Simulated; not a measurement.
Computed with an electronic-structure code, DFT PBE, scalar-relativistic, plane waves, PAW. Settings: cutoff 420 eV, Γ-centred meshes spaced at most about 0.3 Å⁻¹, and about 0.25 Å⁻¹ or finer for metals (2π included), Gaussian smearing. No spin polarisation in the final relaxations.

Each of these unrelaxed guesses is relaxed in cell and atoms within its symmetry. A guess keeps its type if space group and coordination stay and the shape of the cell changes little (axis ratios within about 15 %, angles within 6°); the volume may change.

1. MgCd3S4

```
Mg Cd S
1.0
     4.01766   -5.68183    0.00000
     4.01766    5.68183    0.00000
     0.00000    0.00000    4.01766
Mg Cd S
1 3 4
Direct
  0.50000 0.50000 0.00000
  0.00000 0.00000 0.00000
  0.00000 0.50000 0.50000
  0.50000 0.00000 0.50000
  0.75000 0.25000 0.00000
  0.75000 0.75000 0.50000
  0.25000 0.25000 0.50000
  0.25000 0.75000 0.00000
```

2. BeSeS3

```
Be Se S
1.0
     4.51054    0.00000    0.00000
     0.00000    4.51054    0.00000
     0.00000    0.00000    4.51054
Be Se S
1 1 3
Direct
  0.50000 0.50000 0.50000
  0.00000 0.00000 0.00000
  0.50000 0.00000 0.50000
  0.50000 0.50000 0.00000
  0.00000 0.50000 0.50000
```

3. Na3Nb2O

```
Na Nb O
1.0
     3.44770    0.00000    0.00000
     0.00000    3.44770    0.00000
     0.00000    0.00000    7.50363
Na Nb O
3 2 1
Direct
  0.50000 0.00000 0.99831
  0.00000 0.50000 0.99831
  0.00000 0.00000 0.37926
  0.50000 0.50000 0.26656
  0.00000 0.00000 0.73394
  0.50000 0.50000 0.62362
```

4. AlCl5

```
Al Cl
1.0
     6.30270    0.00000    0.00000
    -3.15135    5.45830    0.00000
     0.00000    0.00000    5.68182
Al Cl
1 5
Cartesian
  0.0000 0.0000 0.0000
  4.2693 0.0000 2.8409
  -2.1347 3.6973 2.8409
  1.0167 1.7610 2.8409
  0.0000 3.6389 0.0000
  3.1514 1.8194 0.0000
```

5. ZrSi4Pd

```
Zr Si Pd
1.0
     3.16883    0.00000    0.00000
     0.00000    3.16883    0.00000
     0.00000    0.00000    7.71067
Zr Si Pd
1 4 1
Direct
  0.00000 0.00000 0.00000
  0.50000 0.50000 0.16446
  0.00000 0.00000 0.66545
  0.00000 0.00000 0.33455
  0.50000 0.50000 0.83554
  0.50000 0.50000 0.50000
```

Q: Which keep their type?

A: Guesses 1, 2 and 5 keep their type.

| guess | kept | start group | end group | V start (Å³/atom) | V end | b/a and c/a, end over start | nearest neighbours start | nearest neighbours end |
| --- | --- | --- | --- | --- | --- | --- | --- | --- |
| 1 | yes | Cmmm | Cmmm | 22.9 | 20.1 | 1.00, 1.00 | Cd 6, Mg 6, S 6 | Cd 6, Mg 6, S 6 |
| 2 | yes | Pm-3m | Pm-3m | 18.4 | 16.3 | 1.00, 1.00 | Be 6, S 2, Se 12 | Be 6, S 2, Se 12 |
| 3 | no | P4mm | P4mm | 14.9 | 19.3 | 1.00, 1.71 | Na 5/8, Nb 9, O 5 | Na 4/9, Nb 4/12, O 4 |
| 4 | no | P-62m | P-62m | 32.6 | 36.8 | 1.00, 0.35 | Al 12, Cl 12 | Al 6, Cl 2 |
| 5 | yes | P4/mmm | P4/mmm | 12.9 | 15.5 | 1.00, 0.96 | Pd 10, Si 10, Zr 10 | Pd 10, Si 10, Zr 10 |

Neighbours count within 15 % of an atom's shortest distance; end groups are read at 0.02 Å (0.05 Å in metals).

No dispersion correction is applied, so the spacing and binding between layers, chains or molecules are poorly described (AlCl5 P-62m). A magnetic state wasn't ruled out in cells without spin, among them BeSeS3 Pm-3m, Na3Nb2O P4mm, AlCl5 P-62m. Cells relaxed within their symmetry can be saddle points.

In counts of neighbours, a slash parts the counts of unlike sites.

Timing: 5 of the runs behind this (PBE cell relaxation; inputs of 5 to 8 atoms) took 18 s to 3.5 min of wall time each (median 78 s), on one thread of various AMD EPYC and Intel Xeon processors. Launch command: `dft run input.yaml --threads 1 --pin off --max-ram 2560MiB --backend cpu --events-out ev --progress --plain --runs-dir out`. The hosts were shared, so the times are rough. The program was a development build.
